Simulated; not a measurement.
Two free-standing sheets computed with an electronic-structure code: PtSe2 (1T monolayer, relaxed with r2SCAN, a = 3.703 Å); ZrSe2 (1T monolayer, relaxed with r2SCAN, a = 3.811 Å). Levels count from the vacuum; they are Kohn-Sham or hybrid levels of free sheets, without interface dipoles, strain from stacking or quasiparticle shifts. Simulated, non-magnetic, generated structures, which need not be known phases.

```tsv
level	PtSe2 valence top (eV)	PtSe2 conduction bottom (eV)	ZrSe2 valence top (eV)	ZrSe2 conduction bottom (eV)
r2SCAN	-5.96	-4.37	-6.02	-5.11
HSE06	-6.13	-4.19	-6.22	-4.97
HSE06+SOC	-5.91	-4.16	-6.05	-4.96
PBE0	-6.46	-3.90	-6.54	-4.64
```

Question: Work out the band offsets of the pair with HSE06+SOC.

Answer: Valence offset: -5.91 − (-6.05) = 0.14 eV, with PtSe2 on top. Conduction offset: |-4.16 − (-4.96)| = 0.80 eV, with ZrSe2 lower.

Question: Which type of alignment is that, and where do carriers collect?

Answer: Type II: holes collect in PtSe2 and electrons in ZrSe2, across an interlayer gap of -4.96 − (-5.91) = 0.95 eV. All levels in the table give this type.

Question: What is the lattice mismatch?

Answer: (3.811 − 3.703)/3.703 = +2.9 %, so a stack forms a moiré pattern or strains both layers.

Question: Do the edges of PtSe2 straddle the water redox levels at pH 0, −4.44 and −5.67 eV?

Answer: The conduction bottom, -4.16 eV, lies 0.28 eV above H⁺/H₂, and the valence top, -5.91 eV, 0.24 eV below O₂/H₂O: yes, before overpotentials and solvation.

Only the levels marked +SOC include spin-orbit coupling.

Where an edge lies off the special points, it is a point of the mesh or the k point where a search put PBE's edge or least direct gap, reused for the other functionals, whose own edges may lie a little apart.

The meshes of the hybrids are coarse, so their gaps aren't converged to the digits shown.

For some runs the program warns that the potential is rough where the density is thin, which bears on empty states near the vacuum.

Timing: 14 timed runs behind this (inputs of 3 atoms) took 5.9 s to 1.7 min of wall time each (median 31 s), on 2 threads of AMD EPYC 7R13 (Zen 3), plus one NVIDIA H100 GPU for 10 of the runs. Of these: PBE band structure (2 runs), 5.9 to 7.6 s each on 2 threads; r2SCAN single point (2 runs), 12 to 16 s each on 2 threads; PBE relaxation (2 runs), 20 to 42 s each on one NVIDIA H100 GPU, with 2 threads; HSE06 single point (2 runs), 57 to 66 s each on one NVIDIA H100 GPU, with 2 threads. This isn't a like-for-like benchmark. The hosts were shared, and the program was a development build.
